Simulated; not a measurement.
Relaxed sheet of SiSO (a trial structure of the 1T type):

```yaml
crystal:
  lattice:
    - [2.99220, 0.00000, 0.00000]
    - [-1.49610, 2.59132, 0.00000]
    - [0.00000, 0.00000, 32.00000]
  periodic: [true, true, false]
  atoms:
    - { symbol: Si, position: [0.00000, 0.00000, 0.50521] }
    - { symbol: O, position: [0.33333, 0.66667, 0.53255] }
    - { symbol: S, position: [0.66667, 0.33333, 0.46225] }
```

All numbers below come from an electronic-structure code, DFT PBE+D3(BJ), scalar-relativistic, plane waves, PAW. Settings: cutoff 420 eV, Γ-centred mesh 12×12×1 on the computed 3-atom cell, Gaussian smearing of 0.02 eV; no spin polarisation. No periodic images along c.

Atoms relax at each strain; stress is positive in compression. Unstrained: gap 1.27 eV, thickness 2.250 Å.

Task: How does it respond to strain along x (y held) of -2, +2, +5 %?

Result:
| strain (%) | ΔE (meV/cell) | σxx (N/m) | σyy (N/m) | gap | thickness (Å) |
| --- | --- | --- | --- | --- | --- |
| -2 | 13.1 | 2.81 | 1.26 | 1.06 eV | 2.265 |
| +2 | 10.9 | -2.17 | -1.03 | 1.24 eV | 2.236 |
| +5 | 60.5 | -4.50 | -2.16 | 1.26 eV | 2.217 |

Wall time of the runs with 3 atoms in the input, where recorded: PBE+D3(BJ) cell relaxation, 15 s; PBE+D3(BJ) relaxation (3 runs), 1.7 to 2.7 min each. They ran on one thread (processor not recorded). The times give a sense of scale, and aren't a controlled comparison. The program was a development build.
